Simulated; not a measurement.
Space group P-3m1 (No. 164). a = 3.218 Å, b = 3.218 Å, c = 10.209 Å, α = 90.00°, β = 90.00°, γ = 120.00°
```json
{"atom": "Mg", "site": "2d", "symmetry": "3m.", "x": "0.6667", "y": "0.3333", "z": "0.8985"}
{"atom": "Si", "site": "2d", "symmetry": "3m.", "x": "0.3333", "y": "0.6667", "z": "0.6626"}
{"atom": "Si", "site": "1b", "symmetry": "-3m.", "x": "0.0000", "y": "0.0000", "z": "0.5000"}
{"atom": "N", "site": "1a", "symmetry": "-3m.", "x": "0.0000", "y": "0.0000", "z": "0.0000"}
```

Equation of state of this Mg2Si3N structure (not necessarily the ground state), with shape and atoms relaxed at each volume where symmetry leaves them free. It has no gap at any of these volumes. Theory: DFT PBE, scalar-relativistic, plane waves, PAW.

Plane waves to 420 eV, a k mesh through Γ of 12×12×4 on the computed 6-atom cell and Gaussian smearing (0.10 eV); no spin polarisation.

| V (Å³/atom) | E − E(largest V) (meV/atom) | P (GPa) |
| --- | --- | --- |
| 13.427 | 31.58 | 12.09 |
| 13.885 | 2.84 | 8.26 |
| 14.343 | -15.99 | 5.12 |
| 14.800 | -27.19 | 2.47 |
| 15.258 | -30.88 | 0.01 |
| 15.716 | -27.88 | -2.13 |
| 16.174 | -19.13 | -3.95 |
| 16.784 | 0.00 | -5.94 |

Task: Fit a third-order Birch–Murnaghan equation, E = E0 + (9V0B0/16)·[(x − 1)³B0' + (x − 1)²(6 − 4x)] with x = (V0/V)^(2/3), to E(V).

Result: V0 = 15.27 Å³/atom, B0 = 75 GPa, B0' = 3.1.

The cell was found from a proposed guess, not taken from experiment.

Run times: of two of the runs behind this (PBE cell relaxation; inputs of 6 atoms), the shorter took 27 s of wall time and the longer 55 s, on one thread of Arm Neoverse V2. Launch command: `dft run input.yaml --threads 1 --pin off --max-ram 2560MiB --backend cpu --events-out ev --progress --plain --runs-dir out`. The hosts were shared with other jobs. The program was a development build.
